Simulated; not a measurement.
Cu Kα1 powder pattern (kinematic, no thermal factors).
2θ (°) (relative intensity): 18.87 (1), 27.05 (1), 28.47 (2), 28.69 (4), 33.19 (100), 38.28 (12), 38.62 (23), 43.32 (1), 48.67 (2), 55.51 (26), 55.77 (14), 56.31 (2), 65.99 (11), 66.46 (25), 69.66 (8), 81.95 (2), 82.81 (4), 83.27 (1)

The pattern is computed from a structure relaxed with the program, DFT PBE, scalar-relativistic, plane waves, PAW. No spin polarisation. Its elements are Ga, In, N.

Task: Give the structure.

Result: InGa$_{3}$N$_{4}$.
Space group P-4m2 (No. 115). a = 3.294 Å, b = 3.294 Å, c = 9.398 Å, α = 90.00°, β = 90.00°, γ = 90.00°
| atom | site | symmetry | x | y | z |
| --- | --- | --- | --- | --- | --- |
| In | 1a | -4m2 | 0.0000 | 0.0000 | 0.0000 |
| Ga | 2f | 2mm. | 0.5000 | 0.5000 | 0.2641 |
| Ga | 1d | -4m2 | 0.0000 | 0.0000 | 0.5000 |
| N | 2g | 2mm. | 0.5000 | 0.0000 | 0.1474 |
| N | 2g | 2mm. | 0.0000 | 0.5000 | 0.3822 |

A pattern alone doesn't exclude other cells with like lines; this is the one computed.

The structure comes from a generated guess; another structure or a mixture of phases may lie lower.

Wall times with 8 atoms in the input, where recorded: PBE cell relaxation, 1.8 min; PBE single point, 5.9 min. They ran on one thread of Intel Xeon at 2.5 GHz (Skylake/Cascade Lake). This isn't a like-for-like benchmark. The hosts were shared, and the program was a development build.
